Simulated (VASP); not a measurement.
Zn2SnN2:

```
Zn Sn N
1.0
     6.39309    0.01622    0.03886
     1.60108    2.96778   -0.03334
     1.56183    0.01618    7.90461
Zn Sn N
4 2 4
Direct
  0.38129 0.77643 0.30932
  0.86329 0.81915 0.31833
  0.16078 0.43894 0.58727
  0.63914 0.41334 0.61240
  0.46547 0.83547 0.92309
  0.97697 0.84741 0.92740
  0.21589 0.42343 0.37026
  0.74003 0.38581 0.37994
  0.33595 0.46525 0.77603
  0.83152 0.51357 0.77396
```

The cell was built by a generator and needn't be a form met in nature.

| Quantity | Value |
| --- | --- |
| Program | VASP 6.6.1 |
| Task | relaxation of cell and atoms |
| Functional | PBE |
| Potentials or basis | VASP PAW PBE potentials, release 64 (Zn, Sn_d, N) |
| Cutoff | 520 eV |
| k mesh | 4 × 7 × 3 |
| Occupations | gaussian, width 0.15 eV |
| Spin | no spin polarisation |

At the start: pressure 8.4 GPa; volume 14.96 Å³/atom.

**Question.** Where does the relaxation end?

**Answer.** Over 22 steps the energy falls by 111.7 meV/atom and the volume is 15.67 Å³/atom (+4.7 %); space group Cm (No. 8, to 0.05 Å).

Step by step:
| step | energy change (eV) | largest force (eV/Å) | pressure (GPa) | volume (Å³) |
| --- | --- | --- | --- | --- |
| 1 | 0.0000 | 3.7797 | 8.42 | 149.59 |
| 2 | -0.3554 | 2.3504 | -5.41 | 167.15 |
| 3 | -0.8237 | 1.4505 | -0.68 | 158.16 |
| 4 | -1.0019 | 0.7321 | -1.04 | 158.20 |
| 5 | -1.0277 | 0.5382 | -1.11 | 158.21 |
| 6 | -1.0697 | 0.2468 | 0.54 | 155.73 |
| 7 | -1.0707 | 0.2957 | 0.96 | 155.18 |
| 8 | -1.0946 | 0.2177 | 0.21 | 156.06 |
| 9 | -1.0961 | 0.2307 | 0.01 | 156.31 |
| 10 | -1.1048 | 0.1038 | -0.12 | 156.57 |
| 11 | -1.1054 | 0.1203 | -0.28 | 156.66 |
| 12 | -1.1098 | 0.1138 | 0.21 | 156.07 |
| 13 | -1.1102 | 0.1281 | 0.52 | 155.83 |
| 14 | -1.1131 | 0.0974 | 0.31 | 156.11 |
| 15 | -1.1149 | 0.1629 | 0.10 | 156.54 |
| 16 | -1.1163 | 0.0491 | -0.18 | 156.79 |
| 17 | -1.1164 | 0.0460 | -0.01 | 156.84 |
| 18 | -1.1164 | 0.0461 | -0.17 | 156.92 |
| 19 | -1.1164 | 0.0505 | -0.23 | 156.88 |
| 20 | -1.1169 | 0.0664 | 0.14 | 156.61 |
| 21 | -1.1169 | 0.0616 | 0.09 | 156.63 |
| 22 | -1.1173 | 0.0267 | 0.06 | 156.69 |

Final structure:
```cif
data_structure
_symmetry_space_group_name_H-M 'P 1'
_symmetry_Int_Tables_number 1
_cell_length_a 6.4876
_cell_length_b 3.4293
_cell_length_c 8.1514
_cell_angle_alpha 83.846
_cell_angle_beta 78.425
_cell_angle_gamma 61.888
_cell_volume 156.69
loop_
_atom_site_label
_atom_site_type_symbol
_atom_site_fract_x
_atom_site_fract_y
_atom_site_fract_z
_atom_site_occupancy
Zn1 Zn 0.38392 0.78423 0.32123 1
Zn2 Zn 0.88308 0.78218 0.32238 1
Zn3 Zn 0.15093 0.42503 0.60136 1
Zn4 Zn 0.64945 0.42442 0.60250 1
Sn1 Sn 0.46224 0.85471 0.93085 1
Sn2 Sn 0.96156 0.85796 0.92940 1
N1 N 0.21327 0.42344 0.36190 1
N2 N 0.71265 0.42146 0.36340 1
N3 N 0.34624 0.47161 0.77341 1
N4 N 0.84700 0.47376 0.77159 1
```

The PBE cell relaxation behind this (10 atoms in its input) took 8.5 min on 4 MPI ranks of Intel Xeon Platinum 8488C (Sapphire Rapids). Command: `mpirun -np 4 vasp_std > vasp.out`. The host was shared with other jobs, which can slow a run.
